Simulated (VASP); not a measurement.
# VASP 6.6.1 run: MgSe

INCAR

```
NSW = 0
GGA = PE
NBANDS = 11
LCHARG = .FALSE.
SIGMA = 0.2
EDIFF = 1E-7
LASPH = .FALSE.
ENCUT = 520
NELM = 79
ISMEAR = -4
IBRION = -1
LREAL = .FALSE.
LWAVE = .FALSE.
ISIF = 2
PREC = Accurate
```

KPOINTS

```
KPOINTS created by Atomic Simulation Environment
0
Gamma
8 8 8
0 0 0
```

POSCAR

```
Mg Se
 1.0000000000000000
    -0.0000000000000000    2.9735414862069010    2.9735414862069010
     2.9735414862069010    0.0000000000000000    2.9735414862069010
     2.9735414862069010    2.9735414862069010    0.0000000000000000
 Mg  Se
   1   1
Cartesian
  0.0000000000000000  0.0000000000000000 -0.0000000000000000
  1.4867707431034505  1.4867707431034505  1.4867707431034505
```

The recommended PBE PAW datasets give the neutral cell 8 valence electrons.

Command

```
mpirun -np 1 vasp_std
```

OSZICAR

```
N       E                     dE             d eps       ncg     rms          rms(c)
DAV:   1     0.253655951484E+02    0.25366E+02   -0.33091E+03   646   0.576E+02
DAV:   2    -0.605695031804E+01   -0.31423E+02   -0.30566E+02   763   0.924E+01
DAV:   3    -0.785583499476E+01   -0.17989E+01   -0.17967E+01   766   0.254E+01
DAV:   4    -0.786793173744E+01   -0.12097E-01   -0.12096E-01   753   0.251E+00
DAV:   5    -0.786803065413E+01   -0.98917E-04   -0.98916E-04   797   0.218E-01    0.299E+00
DAV:   6    -0.754437624876E+01    0.32365E+00   -0.67920E-01   695   0.291E+00    0.181E+00
DAV:   7    -0.750993443185E+01    0.34442E-01   -0.25584E-01   734   0.193E+00    0.102E+00
DAV:   8    -0.751542227881E+01   -0.54878E-02   -0.14486E-02   722   0.627E-01    0.373E-01
DAV:   9    -0.751516888551E+01    0.25339E-03   -0.52796E-04   740   0.110E-01    0.197E-01
DAV:  10    -0.751527780761E+01   -0.10892E-03   -0.55309E-04   707   0.982E-02    0.282E-02
DAV:  11    -0.751528809863E+01   -0.10291E-04   -0.62731E-05   725   0.312E-02    0.292E-02
DAV:  12    -0.751528966242E+01   -0.15638E-05   -0.80978E-06   764   0.121E-02    0.230E-03
DAV:  13    -0.751528972409E+01   -0.61664E-07   -0.14480E-07   731   0.198E-03
   1 F= -.75152897E+01 E0= -.75152897E+01  d E =0.000000E+00
```

From OUTCAR

```
k-points           NKPTS =     29   k-points in BZ     NKDIM =     29   number of bands    NBANDS=     11

   NELECT =       8.0000    total number of electrons

   dimension x,y,z NGX =    32 NGY =   32 NGZ =   32
   dimension x,y,z NGXF=    64 NGYF=   64 NGZF=   64

  energy-cutoff  :      520.00
  volume of cell :       52.58
      direct lattice vectors                 reciprocal lattice vectors
     0.000000000  2.973541486  2.973541486    -0.168149663  0.168149663  0.168149663
     2.973541486  0.000000000  2.973541486     0.168149663 -0.168149663  0.168149663
     2.973541486  2.973541486  0.000000000     0.168149663  0.168149663 -0.168149663

 k-points in reciprocal lattice and weights: KPOINTS created by Atomic Simulation Env
   0.00000000  0.00000000  0.00000000       0.002
   0.12500000  0.00000000  0.00000000       0.016
   0.25000000  0.00000000  0.00000000       0.016
   0.37500000  0.00000000  0.00000000       0.016
   0.50000000  0.00000000  0.00000000       0.008
   0.12500000  0.12500000  0.00000000       0.012
   0.25000000  0.12500000  0.00000000       0.047
   0.37500000  0.12500000  0.00000000       0.047
   ...

 E-fermi :   0.7283

 k-point     1 :       0.0000    0.0000    0.0000
  band No.  band energies     occupation
      1     -10.9327      2.00000
      2       0.6684      2.00000
      3       0.6684      2.00000
      4       0.6684      2.00000
      5       3.3077      0.00000
      6       7.7819      0.00000
      7       7.7819      0.00000
      8       7.7819      0.00000
      9      10.9550      0.00000
     10      10.9550      0.00000
     11      12.3342      0.00000

 k-point     2 :       0.1250    0.0000    0.0000
  band No.  band energies     occupation
      1     -10.8600      2.00000
      2      -0.1024      2.00000
      3       0.6082      2.00000
      4       0.6082      2.00000
      5       4.0451      0.00000
      6       7.6159      0.00000
      7       7.9564      0.00000
      8       7.9564      0.00000
      9      10.4184      0.00000
     10      10.4184      0.00000
     11      12.3520      0.00000

 k-point     3 :       0.2500    0.0000    0.0000
  band No.  band energies     occupation
      1     -10.6734      2.00000
      2      -1.3008      2.00000
      3       0.4732      2.00000
      4       0.4732      2.00000
      5       4.8434      0.00000
      6       7.8314      0.00000
      7       8.0414      0.00000
      8       8.0414      0.00000
      9      10.3987      0.00000
     10      10.3987      0.00000
     11      11.5476      0.00000

 k-point     4 :       0.3750    0.0000    0.0000
  band No.  band energies     occupation
      1     -10.4680      2.00000
      2      -2.2004      2.00000
      3       0.3505      2.00000
      4       0.3505      2.00000
      5       4.9381      0.00000
      6       7.7512      0.00000
      7       7.7512      0.00000
      8       8.5913      0.00000
      9      11.5478      0.00000
     10      11.6392      0.00000
     11      11.6392      0.00000

 k-point     5 :       0.5000    0.0000    0.0000
  band No.  band energies     occupation
      1     -10.3763      2.00000
      2      -2.5336      2.00000
      3       0.3028      2.00000
      4       0.3028      2.00000
      5       4.8914      0.00000
      6       7.6007      0.00000
      7       7.6007      0.00000
      8       8.8496      0.00000
      9      12.2399      0.00000
     10      13.4515      0.00000
     11      13.4515      0.00000

 ...

  Total        0.3604517      0.3604517      0.3604517     -0.0000000      0.0000000      0.0000000
  in kB       10.9826135     10.9826135     10.9826135     -0.0000000      0.0000000      0.0000000
  external PRESSURE =      10.9826135 kB  Pullay stress =       0.0000000 kB

 POSITION                                       TOTAL-FORCE (eV/Angst)
 -----------------------------------------------------------------------------------
      0.00000      0.00000      0.00000         0.000000      0.000000      0.000000
      1.48677      1.48677      1.48677        -0.000000     -0.000000     -0.000000
 -----------------------------------------------------------------------------------
    total drift:                               -0.000000     -0.000000     -0.000000

  FREE ENERGIE OF THE ION-ELECTRON SYSTEM (eV)
  ---------------------------------------------------
  free  energy   TOTEN  =        -7.5152897241 eV

  energy  without entropy=       -7.5152897241  energy(sigma->0) =       -7.51528972
```

It converged. Results: gap between bands v and c on the k mesh 2.64 eV; least direct gap on the k mesh 2.64 eV; pressure 1.1 GPa. Band v is the last that the valence electrons fill when counted band by band, and c is the next.

On sound settings PBE gives a gap of 2.64 eV on its mesh and a pressure of 1.1 GPa for the intended cell.

The run took about 10 s on one core of a shared host (Intel Xeon Platinum 8488C) and held 0.17 GiB at most.
